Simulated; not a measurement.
Two runs on TiAs

The cell was built from the CsCl type and relaxed in the same program; it needn't be a known or the stable phase. The listed cell was then made from it by scaling, straining or moving an atom.

First run: DFT, PBE, PAW with the program's default frozen-core files, scalar-relativistic.

Command: `dft run input.yaml --threads 1 --pin off --max-ram 2048MiB --backend cpu --events-out ev --progress --plain --runs-dir out` The run took 6.8 s on 1 thread of Arm Neoverse N1, with other jobs on the host.

```yaml
crystal:
  lattice:
    - [3.1304521758, 0.0, 0.0]
    - [0.0, 3.1304521758, 0.0]
    - [0.0, 0.0, 3.1304521758]
  atoms:
    - { symbol: Ti, position: [0.0, 0.0, 0.0] }
    - { symbol: As, position: [0.5, 0.5, 0.5] }
kpoints:
  mp_grid: { grid: [12, 12, 12] }
scf:
  occupations: { method: fermi_dirac, width: 0.03 }
hamiltonian:
  xc: pbe
  pseudopotentials: { kind: paw }
output:
  forces: true
  stress: true
  eigenvalues: true
  efg: { contact_densities: true }
```

Result: converged; pressure 8.42 GPa; 6 SCF iterations.

Spin polarisation is left out, and whether a magnetic state lies lower isn't shown here.

The input is then changed:

```diff
@@ -12,5 +12,5 @@
   occupations: { method: fermi_dirac, width: 0.03 }
 hamiltonian:
-  xc: pbe
+  xc: revpbe
   pseudopotentials: { kind: paw }
 output:
@@ -19,3 +19,5 @@
   eigenvalues: true
   efg: { contact_densities: true }
+basis:
+  xc_grid: 2
```

**Question.** What does the second run give?

**Answer.** It converged; pressure 10.73 GPa; 6 SCF iterations.
